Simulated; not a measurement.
What DFT gives for BiS

```
Bi S
1.0
     3.03027    2.87349    0.00000
     3.03027   -2.87349    0.00000
     1.04292    0.00000  -16.80136
Bi S
2 2
Direct
  0.72130 0.72130 0.59435
  0.27870 0.27870 0.40565
  0.23790 0.23790 0.56550
  0.76210 0.76210 0.43450
```

Method: PBE, no spin polarisation; PAW, plane waves to 420 eV, 6×6×2 Γ-centred mesh, fermi-dirac occupations (width 0.0158 eV), atoms fixed.

Question: Metal or insulator?

Answer: It is a metal, with about 1.8 states/eV a cell as the mean within 0.25 eV of the Fermi level, mostly Bi p (72 %) and S p (17 %).

Question: What is the formation energy?

Answer: 0.03 eV an atom against the elements' usual phases (free molecules for gases, crystals otherwise, with no correction for O₂ or N₂), too near zero to call. Relaxing would lower it.

Question: How is the charge shared?

Answer: Bader charges in e: Bi +0.84, S -0.84. In the mean Bi gives up most and S takes most.

Question: Is the cell too large or too small?

Answer: The pressure is -0.5 GPa (compression positive), so with the atoms held at these fractions the cell is close to zero pressure. The principal stresses -1.4, -0.4, 0.5 GPa differ, so its shape would change too.

Origin: a known structure type with other elements, at an estimated volume, so it need not be a known compound. Caveats: the exchange-correlation potential is rough where the density is thin; many states at the Fermi level without spin polarisation, so a magnetic state may lie lower.

The run behind this (4 atoms in its input) took 57 s (wall time) on one thread (processor not recorded). The program was a development build.
